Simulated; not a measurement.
# SiO2 (I4mm) at 3 levels of theory

One geometry, relaxed with PBE; plane waves with PAW potentials, scalar-relativistic. No spin polarisation. Gaps are the least over mesh and band path; pressure is positive in compression.

```
Si O
1.0
    -4.42613    4.42613    2.54349
     4.42613   -4.42613    2.54349
     4.42613    4.42613   -2.54349
Si O
4 8
Direct
  0.32318 0.67867 0.00000
  0.67867 0.32318 0.00000
  0.67867 0.67867 0.35549
  0.32318 0.32318 0.64451
  0.42042 0.97871 0.00000
  0.97871 0.42042 0.00000
  0.55159 0.76473 0.21313
  0.33846 0.55159 0.78687
  0.76473 0.55159 0.21313
  0.55159 0.33846 0.78687
  0.97871 0.97871 0.55829
  0.42042 0.42042 0.44171
```

```tsv
level	cutoff (eV)	k mesh	gap (eV)	pressure (GPa)
PBE	420	6×6×6	5.51	0.0
```

Q: What comes out on the same cell with r2SCAN, LDA?

A:
```json
{"level": "r2SCAN", "cutoff (eV)": "500", "k mesh": "6×6×6", "gap (eV)": "6.17", "pressure (GPa)": "-3.9"}
{"level": "LDA", "cutoff (eV)": "420", "k mesh": "6×6×6", "gap (eV)": "5.35", "pressure (GPa)": "-5.2"}
```

The cell was found from a structure generator's guess, not taken from experiment.

Wall-clock times with 12 atoms in the input, where recorded: PBE cell relaxation, 92 s; PBE single point, 2.7 min; r2SCAN single point, 4.3 min. They ran on one thread of Intel Xeon Platinum 8259CL (Skylake/Cascade Lake). The times give a sense of scale, and aren't a controlled comparison. The hosts were shared, and the program was a development build.
